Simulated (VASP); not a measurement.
## SnS2 (fluorite): one LDA relaxation of cell and atoms in two programs

Start cell

```
Sn S
1.0
     0.00000    3.24847    3.24847
     3.24847    0.00000    3.24847
     3.24847    3.24847    0.00000
Sn S
1 2
Cartesian
  0.0000 0.0000 0.0000
  1.6242 1.6242 1.6242
  4.8727 4.8727 4.8727
```

The two codes use different PAW datasets and cutoffs. VASP's cell holds 26 valence electrons and the unnamed code's 26. LDA means the Perdew–Zunger form with relativistic exchange in VASP and the Perdew–Wang form in the unnamed code.

Cutoffs: 600 eV in VASP, 420 eV in the unnamed code. k meshes: 6×6×6 and 6×6×6.

```tsv
	VASP	unnamed code
relaxed cell vector lengths	4.487, 4.487, 4.487 Å	4.487, 4.487, 4.487 Å
relaxed cell volume	63.88 Å³	63.88 Å³
```
